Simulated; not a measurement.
# Charge transition levels of O started on a Mg site in rocksalt MgO

Supercell of 64 atoms (a = 8.429 Å, b = 8.429 Å, c = 8.429 Å, α = 90.00°, β = 90.00°, γ = 90.00°), the single k point (¼, ¼, ¼) without its symmetry partners, the program with PAW and plane waves, without spin–orbit coupling. Each charge state was relaxed with PBEsol; other functionals are single points on PBEsol atoms; where several starts ran, each row takes the lowest. The valence top and gap of the host come from its small cell on a dense mesh, with the band extrema sought between the mesh points, lined up by the mean potential. Energies hold the monopole and alignment terms (assumed dielectric constant 9.8) and put the Fermi level at the host's valence top.

PBEsol (host gap 4.62 eV):

| charge | energy less that of q = +3 (eV) | moment (μB) | nearest atoms to the placed atom or the middle of the vacant sites (Å) |
| --- | --- | --- | --- |
| +3* | 0.000 | 1.0 | O 2.01, O 2.02, O 2.02, O 2.02, O 2.03, O 2.04 |
| +2 | -1.163 | 0 (no spin) | O 2.02, O 2.02, O 2.02, O 2.03, O 2.03, O 2.03 |
| +1* | -2.705 | 1.0 | O 1.34, O 2.22, O 2.23, O 2.26, O 2.26, O 2.68 |
| 0 | -2.853 | 2.0 | O 1.37, O 2.30, O 2.31, O 2.32, O 2.32, Mg 2.65 |
| −1 | -1.346 | 3.0 | O 2.24, O 2.24, O 2.24, O 2.24, O 2.24, O 2.24 |
| −2 | 1.049 | 2.0 | O 2.06, O 2.06, O 2.06, Mg 2.19, Mg 2.19, Mg 2.19 |

**Question.** Where do the PBEsol transition levels lie? A level (q/q′) is [E(q′) − E(q)]/(q − q′).

**Answer.** Among the charges computed, from the valence top: (+3/+1) at -1.35 eV (with a starred state), below the gap; (+1/0) at -0.15 eV (with a starred state), below the gap; (0/−1) at 1.51 eV; (−1/−2) at 2.39 eV. The state +2 is never the lowest among those computed.

HSE06 (host gap 6.46 eV):

| charge | energy less that of q = +1 (eV) | moment (μB) | nearest atoms to the placed atom or the middle of the vacant sites (Å) |
| --- | --- | --- | --- |
| +1 | 0.000 | 1.0 (absolute 2.6) | O 1.34, O 2.22, O 2.23, O 2.26, O 2.26, O 2.68 |
| 0 | 0.002 | 2.0 | O 1.37, O 2.30, O 2.31, O 2.32, O 2.32, Mg 2.65 |
| −1 | 2.278 | 3.0 | O 2.24, O 2.24, O 2.24, O 2.24, O 2.24, O 2.24 |
| −2 | 5.413 | 2.0 | O 2.06, O 2.06, O 2.06, Mg 2.19, Mg 2.19, Mg 2.19 |

**Question.** Where do the HSE06 transition levels lie? A level (q/q′) is [E(q′) − E(q)]/(q − q′).

**Answer.** Among the charges computed, from the valence top: (+1/0) at 0.00 eV; (0/−1) at 2.28 eV; (−1/−2) at 3.13 eV.

**Question.** By HSE06 the formation energies against the elements at the valence top are 10.34 eV (q = +1), 10.34 eV (q = 0), 12.61 eV (q = −1), 15.75 eV (q = −2). Which of these states is stable with the Fermi level 1.61 eV above the valence top?

**Answer.** E(q) + q·E_F gives 11.95 eV (q = +1), 10.34 eV (q = 0), 11.00 eV (q = −1), 12.53 eV (q = −2), so q = 0.

* the charge sits partly or wholly in a band of the host, so this cell can't place a level with this state, and a match or miss with it says little.

A level within a few tenths of an eV of an edge may be shallow, or near the edge only because that functional's gap is too small. A cell of this size at one k point can't place a shallow carrier.

Semilocal functionals tend to spread a hole or an electron that a hybrid traps, and a hybrid on PBEsol atoms lacks the distortion that traps it.

Each state relaxed from few starts and may have missed a lower structure; the structure can change with the charge, also beyond the atoms listed.

The alignment term reaches 0.66 eV here, and the levels are uncertain by a good part of that.

By PBEsol the host's top filled band at this k point lies 0.10 eV below the valence top and its lowest empty band 0.92 eV above the conduction edge. A charge in those bands shifts the levels by as much, and the point-charge term doesn't apply to it.

A level outside the gap means that one of its two charge states isn't stable for a Fermi level in the gap, in this cell.

Within the computed charges, oxygen on the magnesium site is a deep acceptor in HSE06: (0/−1) lies in the lower half of the gap and (−1/−2) near its middle. The large formation energy of the neutral defect fits an ionic lattice in which an oxygen replaces a cation and faces other oxygens. In the neutral state it bonds to one of them at 1.37 Å, close to a superoxide; the moment of 2.0 μB suggests a further hole on neighbouring oxygen.

In the negative states this short bond is gone and the moments stay high. That is unexpected, since electrons added to a superoxide normally give a longer but intact, spin-paired peroxide, the usual form of excess oxygen in MgO. The relaxations therefore probably ended in high-spin local minima. A peroxide-like state at −1 would pull (0/−1) down, while the shift of (−1/−2) would depend on both energies. The acceptor character is thus better supported than the level positions, and charges below −2 could still take over higher in the gap.

Wall time of the runs, where recorded: PBEsol single point (4 runs, 2 to 64 atoms), 0.5 to 16 s each on 7 to 8 threads, plus one NVIDIA GB300 GPU for 2 of the runs; PBEsol relaxation (6 runs, 64 atoms), 4.3 to 27 s each on one NVIDIA GB200 or GB300 GPU, with 8 threads; HSE06 single point (8 runs, 2 to 64 atoms), 3.9 s to 3.8 min each on 7 to 8 threads, plus one NVIDIA GB200 or GB300 GPU for 6 of the runs. They ran on 7 to 8 threads of Arm Neoverse V2 (where recorded), plus one NVIDIA GB200 or GB300 GPU for 14 of the runs. This isn't a like-for-like benchmark. Some machines were shared, and the program was a development build.
